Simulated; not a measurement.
A relaxed cell of YF4 is given with its symmetry left out. The cell was found from a structure generator's guess, not taken from experiment.

Method: DFT PBE, scalar-relativistic, plane waves, PAW. Cutoff 420 eV, Γ-centred mesh, Gaussian smearing, no spin polarisation.

```
Y F
1.0
     0.00000    4.57196    4.57196
     4.57196    0.00000    4.57196
     4.57196    4.57196    0.00000
Y F
1 4
Direct
  0.75000 0.75000 0.75000
  0.14049 0.61984 0.61984
  0.61984 0.14049 0.61984
  0.61984 0.61984 0.14049
  0.61984 0.61984 0.61984
```

The zero of energy is the elements' standard structures at the same level (F₂ as a molecule); no fitted shifts are applied.

Problem. Find its symmetry and describe it.

Solution. F-43m (No. 216). Conventional cell: a = 9.144 Å. Y is surrounded by 4 F at 2.06 Å; F is surrounded by 1 Y at 2.06 Å.

Problem. How far does it lie from the elements in energy?

Solution. −2.65 eV/atom.

Problem. Is it a metal?

Solution. Yes, bands cross the Fermi level on the 8×8×8 mesh.

The last run used an 8×8×8 mesh for its 5-atom cell and Gaussian smearing of 0.10 eV. Weakly bound directions are ill-defined at this level, which has no dispersion term. An odd number of electrons in the primitive cell allows no gap without spin; a larger cell or a magnetic state could open one. The cell is a metal run without spin; a magnetic state may lie lower. Symmetry constrained the relaxation, so the result can be a saddle point. Another cell of YF4 relaxed alike but with spin, in Im-3m, lies 0.50 eV/atom lower, so this cell isn't the stable form at this level.

Wall-clock times with 5 atoms in the input, where recorded: PBE single point (3 runs), 0.5 to 3.1 s each; PBE cell relaxation (4 runs), 6.7 to 35 s each. They ran on one thread of AMD EPYC 9R45 (Zen 5). Launch command: `dft run input.yaml --threads 1 --pin off --max-ram 2560MiB --backend cpu --events-out ev --progress --plain --runs-dir out`. This isn't a like-for-like benchmark. The hosts were shared, so the times are rough. The program was a development build.
